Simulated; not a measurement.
**Property card for ZrO₂**

These are results of DFT PBE, scalar-relativistic, plane waves, PAW, not measurements.

Settings: cutoff 420 eV, Γ-centred mesh 6×6×4 on the computed 12-atom cell, Gaussian smearing of 0.02 eV; no spin polarisation.

The structure is relaxed at this level of theory with its symmetry kept, and needn't be the ground state of this composition.

```
Zr O
1.0
     6.07784    0.00000    0.00000
     0.00000    6.07784    0.00000
     0.00000    0.00000   10.15608
Zr O
4 8
Direct
  0.50000 0.00000 0.00000
  0.00000 0.50000 0.50000
  0.00000 0.00000 0.25000
  0.00000 0.00000 0.75000
  0.26656 0.00000 0.13948
  0.73344 0.00000 0.13948
  0.26656 0.00000 0.86052
  0.73344 0.00000 0.86052
  0.00000 0.26656 0.36052
  0.00000 0.73344 0.36052
  0.00000 0.26656 0.63948
  0.00000 0.73344 0.63948
```

* Space group: P4_2/mmc (No. 131)
* Volume per atom: 31.26 Å³
* Formation energy from the elements' standard states (uncorrected): -2.786 eV/atom
* Kohn–Sham band gap: 1.96 eV
* Orbital (Löwdin) character of the top 1 eV of the valence band: O 2p 95 %
* Orbital (Löwdin) character of the lowest 1 eV of the conduction band: Zr 4d 61 %, Zr 5s 37 %

The cell was found from a structure generator's guess, not taken from experiment. Kohn–Sham gaps at this level usually fall short of measured ones. Löwdin shares on free-atom orbitals overweight diffuse shells in the empty bands.

Wall time of the runs with 12 atoms in the input, where recorded: PBE cell relaxation, 1.8 min; PBE single point, 3.1 min. They ran on one thread of Arm Neoverse V2. Launch command: `dft run input.yaml --threads 1 --pin off --max-ram 2560MiB --backend cpu --events-out ev --progress --plain --runs-dir out`. Each time covers all that its run computed. The hosts were shared, so the times are rough. The program was a development build.
